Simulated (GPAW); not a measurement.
Crystal: CuO.

```
CELL_PARAMETERS angstrom
3.17550 0.00000 0.00000
0.00000 3.17550 0.00000
0.00000 0.00000 4.64953
ATOMIC_POSITIONS crystal
Cu 0.00000 0.00000 0.00000
Cu 0.50000 0.50000 0.00000
O 0.50000 0.00000 0.26700
O 0.00000 0.50000 0.73300
```

The cell was built by a generator and needn't be a form met in nature.

Base run:

* Program: GPAW 26.7.0
* Functional: r2SCAN
* Potentials or basis: GPAW PAW data sets (gpaw-data 1.2.1)
* Cutoff: 800 eV
* Basis: pw
* k mesh: 7 × 7 × 5
* Occupations: fermi-dirac, width 0.05 eV
* Spin: no spin polarisation
* Hubbard terms: Cu d U = 4 eV

Its results: band gap on the k mesh none (metal or under the smearing width); pressure 10.4 GPa; largest force 1.215 eV/Å.

Question: The run is repeated on the same cell with these changes: hubbard terms from Cu d U = 4 eV to none. What comes out?

Answer: Band gap on the k mesh none (metal or under the smearing width); pressure 12.4 GPa; largest force 1.196 eV/Å.

Caveats: with this Cu data set, volumes or pressures lay over 1.5 % or 2 GPa off other programs in two to four cells of ten; the PAW data sets were made with another functional, which shifts forces and pressure a little; the run has no spin polarisation; U without spin polarisation on a metal has little footing (some runs); semilocal functionals often make such compounds metallic where correlation or magnetic order opens a gap, which also shifts bond lengths (some runs).

Wall-clock times with 4 atoms in the input: r2SCAN+U single point, 2.7 min; r2SCAN single point, 2.9 min. They ran on one thread of Arm Neoverse V1. The times give a sense of scale, and aren't a controlled comparison. The hosts were shared with other jobs, which can slow a run.
